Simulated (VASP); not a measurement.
# MgO: phonon dispersion from a supercell

MgO, Fm-3m (no. 225), 2 atoms in the cell. PBE, phonon dispersion from a supercell; PAW potentials Mg, O (PBE set).

Geometry: relaxed with this functional; Supercell: 3 × 3 × 3; Long-range dipole term: yes.

## Input

INCAR.step1:
```
PREC = Accurate
ENCUT = 640
EDIFF = 1E-8
ISMEAR = 0
SIGMA = 0.02
LREAL = F
LASPH = T
ALGO = Normal
NELM = 120
LWAVE = F
LCHARG = F
GGA = PE
LEPSILON = T
KPAR = 8
```

INCAR.step2:
```
PREC = Accurate
ENCUT = 640
EDIFF = 1E-7
ISMEAR = 0
SIGMA = 0.02
LREAL = F
LASPH = T
ALGO = Normal
NELM = 120
LWAVE = F
LCHARG = F
GGA = PE
LPHON_DISPERSION = T
PHON_NWRITE = -2
KPAR = 2
IBRION = 6
NFREE = 2
POTIM = 0.015
NSW = 1
ISIF = 2
LPHON_POLAR = T
PHON_DIELECTRIC = 3.1603 0.0000 0.0000 0.0000 3.1603 0.0000 0.0000 0.0000 3.1603
PHON_BORN_CHARGES = 1.9786 0.0000 0.0000 0.0000 1.9786 0.0000 0.0000 0.0000 1.9786 -1.9786 0.0000 0.0000 0.0000 -1.9786 0.0000 0.0000 0.0000 -1.9786
```

INCAR.step3, as INCAR.step2 but for:
```
+ CHECKPOINT_FD = CONTINUE
+ PHON_DOS = 1
```

KPOINTS.step1:
```
k-points
0
Gamma
  13 13 13
```

KPOINTS.step2:
```
Automatic mesh
0
Gamma
  4 4 4
  0 0 0
```

QPOINTS.step2:
```
path GXWKGLUWLK,UX
8
line-mode
reciprocal
 0.0000000000  0.0000000000  0.0000000000  G
 0.5000000000  0.0000000000  0.5000000000  X

 0.5000000000  0.0000000000  0.5000000000  X
 0.5000000000  0.2500000000  0.7500000000  W

 0.5000000000  0.2500000000  0.7500000000  W
 0.3750000000  0.3750000000  0.7500000000  K

 0.3750000000  0.3750000000  0.7500000000  K
 0.0000000000  0.0000000000  0.0000000000  G

 0.0000000000  0.0000000000  0.0000000000  G
 0.5000000000  0.5000000000  0.5000000000  L

 0.5000000000  0.5000000000  0.5000000000  L
 0.6250000000  0.2500000000  0.6250000000  U

 0.6250000000  0.2500000000  0.6250000000  U
 0.5000000000  0.2500000000  0.7500000000  W

 0.5000000000  0.2500000000  0.7500000000  W
 0.5000000000  0.5000000000  0.5000000000  L

 0.5000000000  0.5000000000  0.5000000000  L
 0.3750000000  0.3750000000  0.7500000000  K

 0.6250000000  0.2500000000  0.6250000000  U
 0.5000000000  0.0000000000  0.5000000000  X
```

QPOINTS.step3:
```
q mesh
0
Gamma
  15 15 15
  0 0 0
```

POSCAR.step1:
```
MgO
1.0
    0.0000000000      2.1224049084      2.1224049084
    2.1224049084      0.0000000000      2.1224049084
    2.1224049084      2.1224049084      0.0000000000
Mg O
1 1
Direct
    0.0000000000      0.0000000000      0.0000000000
    0.5000000000      0.5000000000      0.5000000000
```

POSCAR.step2:
```
MgO
 1.0000000000000000
     0.0000000000000000    6.3672147253164324    6.3672147253164324
     6.3672147253164324    0.0000000000000000    6.3672147253164324
     6.3672147253164324    6.3672147253164324    0.0000000000000000
 Mg  O
  27  27
Direct
  0.0000000000000000  0.0000000000000000 -0.0000000000000000
 -0.0000000000000001 -0.0000000000000001  0.3333333333333334
 -0.0000000000000001 -0.0000000000000001  0.6666666666666669
  0.0000000000000000  0.3333333333333334 -0.0000000000000000
 -0.0000000000000001  0.3333333333333333  0.3333333333333334
 -0.0000000000000001  0.3333333333333332  0.6666666666666667
  0.0000000000000000  0.6666666666666669 -0.0000000000000000
 -0.0000000000000001  0.6666666666666667  0.3333333333333334
 -0.0000000000000001  0.6666666666666666  0.6666666666666667
  0.3333333333333334  0.0000000000000000 -0.0000000000000000
  0.3333333333333333 -0.0000000000000001  0.3333333333333334
  0.3333333333333332 -0.0000000000000001  0.6666666666666667
  0.3333333333333334  0.3333333333333334 -0.0000000000000000
  0.3333333333333333  0.3333333333333333  0.3333333333333334
  0.3333333333333332  0.3333333333333332  0.6666666666666669
  0.3333333333333334  0.6666666666666669 -0.0000000000000000
  0.3333333333333333  0.6666666666666667  0.3333333333333334
  0.3333333333333332  0.6666666666666666  0.6666666666666669
  0.6666666666666669  0.0000000000000000 -0.0000000000000000
  0.6666666666666667 -0.0000000000000001  0.3333333333333334
  0.6666666666666666 -0.0000000000000001  0.6666666666666667
  0.6666666666666669  0.3333333333333334 -0.0000000000000000
  0.6666666666666667  0.3333333333333333  0.3333333333333334
  0.6666666666666666  0.3333333333333332  0.6666666666666669
  0.6666666666666669  0.6666666666666669 -0.0000000000000000
  0.6666666666666667  0.6666666666666667  0.3333333333333334
  0.6666666666666666  0.6666666666666666  0.6666666666666667
  0.1666666666666667  0.1666666666666667  0.1666666666666667
  0.1666666666666667  0.1666666666666667  0.4999999999999999
  0.1666666666666665  0.1666666666666665  0.8333333333333335
  0.1666666666666667  0.4999999999999999  0.1666666666666667
  0.1666666666666667  0.5000000000000002  0.5000000000000000
  0.1666666666666665  0.4999999999999998  0.8333333333333336
  0.1666666666666667  0.8333333333333335  0.1666666666666667
  0.1666666666666667  0.8333333333333335  0.4999999999999999
  0.1666666666666665  0.8333333333333330  0.8333333333333336
  0.4999999999999999  0.1666666666666666  0.1666666666666667
  0.5000000000000002  0.1666666666666667  0.4999999999999999
  0.4999999999999998  0.1666666666666665  0.8333333333333336
  0.4999999999999999  0.4999999999999999  0.1666666666666667
  0.4999999999999999  0.4999999999999999  0.4999999999999999
  0.4999999999999998  0.4999999999999998  0.8333333333333335
  0.5000000000000001  0.8333333333333335  0.1666666666666667
  0.4999999999999999  0.8333333333333336  0.5000000000000001
  0.4999999999999998  0.8333333333333330  0.8333333333333335
  0.8333333333333335  0.1666666666666667  0.1666666666666667
  0.8333333333333335  0.1666666666666667  0.4999999999999999
  0.8333333333333330  0.1666666666666665  0.8333333333333336
  0.8333333333333335  0.5000000000000001  0.1666666666666667
  0.8333333333333336  0.4999999999999999  0.5000000000000001
  0.8333333333333330  0.4999999999999998  0.8333333333333335
  0.8333333333333335  0.8333333333333335  0.1666666666666667
  0.8333333333333335  0.8333333333333335  0.5000000000000002
  0.8333333333333330  0.8333333333333330  0.8333333333333335
```

Commands (each step's output is kept before the next begins):
```
cat potpaw_PBE.64/Mg/POTCAR potpaw_PBE.64/O/POTCAR > POTCAR
cp INCAR.step1 INCAR
cp KPOINTS.step1 KPOINTS
cp POSCAR.step1 POSCAR
mpirun -np 8 vasp_std > vasp.out
rm WAVECAR CHG
cp INCAR.step2 INCAR
cp KPOINTS.step2 KPOINTS
cp POSCAR.step2 POSCAR
cp QPOINTS.step2 QPOINTS
mpirun -np 8 vasp_std > vasp.out
cp INCAR.step3 INCAR
cp QPOINTS.step3 QPOINTS
mpirun -np 8 vasp_std > vasp.out
```

## Result

- Vibrational free energy at 300 K (eV/atom): 0.0543
- Highest frequency (cm⁻¹): 685
- Zero-point energy (eV/atom): 0.0709
- Vibrational entropy at 300 K (k_B/atom): 1.744

Frequencies at the special points (cm⁻¹):

| point | branches |
|---|---|
| X | 278, 278, 387, 430, 430, 549 |
| U | 282, 370, 376, 399, 473, 511 |
| K | 282, 370, 376, 399, 473, 511 |
| L | 267, 267, 347, 347, 532, 557 |
| W | 331, 357, 357, 420, 485, 485 |

Harmonic vibrations by temperature:

| K | free energy (meV/atom) | entropy (k_B/atom) | C_V (k_B/atom) |
|---|---|---|---|
| 0 | 70.9 | 0.000 | 0.000 |
| 50 | 70.8 | 0.018 | 0.063 |
| 100 | 70.5 | 0.183 | 0.538 |
| 200 | 65.9 | 0.936 | 1.682 |
| 300 | 54.3 | 1.744 | 2.269 |
| 400 | 36.1 | 2.440 | 2.550 |
| 600 | -15.8 | 3.527 | 2.785 |
| 800 | -83.9 | 4.343 | 2.876 |
| 1000 | -164.5 | 4.989 | 2.920 |

Limits: the cell was relaxed beforehand at a higher cutoff and on a dense mesh; whether these settings would do for relaxing it wasn't tried; k meshes are divided by the supercell and rounded up, and q points that don't fit into a supercell are interpolated.

VASP 6.6.1 took 1605 s on 8 cores (Intel Xeon 6975P-C (Granite Rapids)), a shared host.
